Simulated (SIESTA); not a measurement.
Runs of SIESTA 5.4.2 on TiSe. It takes space group Pm-3m (No. 221, cubic). The conventional cell has a = 3.403 Å, b = 3.403 Å, c = 3.403 Å, α = 90.00°, β = 90.00°, γ = 90.00°. Around Ti (site symmetry m-3m) lie 8 Se at 2.95 Å. Around Se (site symmetry m-3m) lie 8 Ti at 2.95 Å. The cell comes from a database or a generator and needn't be the stable form of this composition.

| task | level | potentials or basis | spin | U | hubbard projector method | U from the first cycle | broadening (eV) | window from (eV) | window to (eV) | gap on the mesh (eV) | pressure (GPa) | moment (μB) |
| --- | --- | --- | --- | --- | --- | --- | --- | --- | --- | --- | --- | --- |
| atomic charges | PBE+U | PseudoDojo 0.4 standard (PBE files), SZP (energy shift 0.002 Ry) | collinear, zero start | Ti d U = 8 eV | 1 | - | - | - | - | none | (a) | 0.00 |
| single point | PBEsol+U | PseudoDojo 0.4 standard (PBEsol files), DZP (energy shift 0.002 Ry) | collinear, ferromagnetic start | Ti d U = 5 eV | 2 | - | - | - | - | none | -11.3 | (b) |
| band structure | LDA | PseudoDojo 0.4 standard (LDA files), DZP (energy shift 0.002 Ry) | collinear, ferromagnetic start | - | - | - | - | - | - | none | -17.5 | 0.00 |
| density of states | PBEsol+U | PseudoDojo 0.4 standard (PBEsol files), DZ (energy shift 0.002 Ry) | collinear, random start | Ti d U = 5 eV | 1 | yes | 0.05 eV | -25 eV | 5 eV | none | -10.1 | 0.00 |

Alike in all rows: cell as given; k mesh 6 × 6 × 6; smearing fermi-dirac 0.05 eV; grid cutoff 800 Ry; energy shift 0.002 Ry.

Fill in the values left out.

(a) 1.8; (b) 0.15.

Caveats: the basis of atomic orbitals isn't converged, which shifts pressures, moduli and gaps; semicore shells carry a single zeta, which can move pressures by several GPa and volumes by a few percent (some runs); so large a pressure means that the cell lies far from this level's equilibrium, or that cutoff or potentials fall short (some runs); the basis has no polarisation orbitals (some runs).

A k mesh can miss the band edges, and the runs leave out spin-orbit coupling on Se.

A gap of «none» marks a metal or a gap under the smearing width.

Not every run made on this cell is shown here.

Run times: 4 timed runs behind this (inputs of 2 atoms) took 1.8 to 12 min of wall time each, on one thread of Arm Neoverse V1. Among them: LDA band structure, 2.3 min; PBEsol+U single point, 12 min. Each time covers all that its run computed. The hosts were shared with other jobs, which can slow a run.
